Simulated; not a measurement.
This guess for BeZn3Se4 is about to be relaxed.

```yaml
crystal:
  lattice:
    - [3.87242, 0.00000, 0.00000]
    - [0.00000, 3.87242, 0.00000]
    - [0.00000, 0.00000, 10.95287]
  atoms:
    - { symbol: Be, position: [0.00000, 0.00000, 0.50000] }
    - { symbol: Zn, position: [0.00000, 0.00000, 0.00000] }
    - { symbol: Zn, position: [0.50000, 0.50000, 0.25000] }
    - { symbol: Zn, position: [0.50000, 0.50000, 0.75000] }
    - { symbol: Se, position: [0.50000, 0.00000, 0.12500] }
    - { symbol: Se, position: [0.00000, 0.50000, 0.37500] }
    - { symbol: Se, position: [0.50000, 0.00000, 0.62500] }
    - { symbol: Se, position: [0.00000, 0.50000, 0.87500] }
```

All numbers below come from an electronic-structure code, DFT PBE, scalar-relativistic, plane waves, PAW. Cutoff 420 eV, Gaussian smearing, Γ-centred meshes. Cell and atoms relax first on a coarse mesh and then on a converged one. In between, the cell is made exact in the group found at 0.06 Å. The steps can't lower the symmetry of their start. No spin polarisation.

A guess keeps its type if space group and coordination stay and the shape of the cell changes little (axis ratios within about 15 %, angles within 6°); the volume may change.

Problem. Does this structure survive the relaxation?

Solution. It keeps its type. The symmetry stays P-4m2 (No. 115). The volume per atom grows by 6.7 %, from 20.5 to 21.9 Å³. The shortest distance goes from 2.37 Å (Be–Se and Zn–Se) to 2.31 Å (Be–Se). The ratio c/a of the conventional cell changes by a factor of 1.01. Counting neighbours within 15 % of an atom's shortest distance, the start has Be 4, Se 4, Zn 4 and the end Be 4, Se 4, Zn 4.

The zero of energy is the elements' standard structures at the same level; no fitted shifts are applied.

Problem. At what energy does it end?

Solution. −0.710 eV/atom. Whether it is stable depends on the other phases of the system, which aren't compared here.

The last run used an 8×8×4 mesh (in the run's order of axes) for its 8-atom cell and Gaussian smearing of 0.02 eV. The reference form of Se is held partly by dispersion forces, which this level lacks. A structure relaxed within its symmetry needn't be a true minimum.

Wall times with 8 atoms in the input, where recorded: PBE single point, 13 s; PBE cell relaxation (2 runs), 58 s to 3.4 min each. They ran on one thread of AMD EPYC 7R43 (Zen 3). Launch command: `dft run input.yaml --threads 1 --pin off --max-ram 2560MiB --backend cpu --events-out ev --progress --plain --runs-dir out`. Each time covers all that its run computed. The hosts were shared, and the program was a development build.
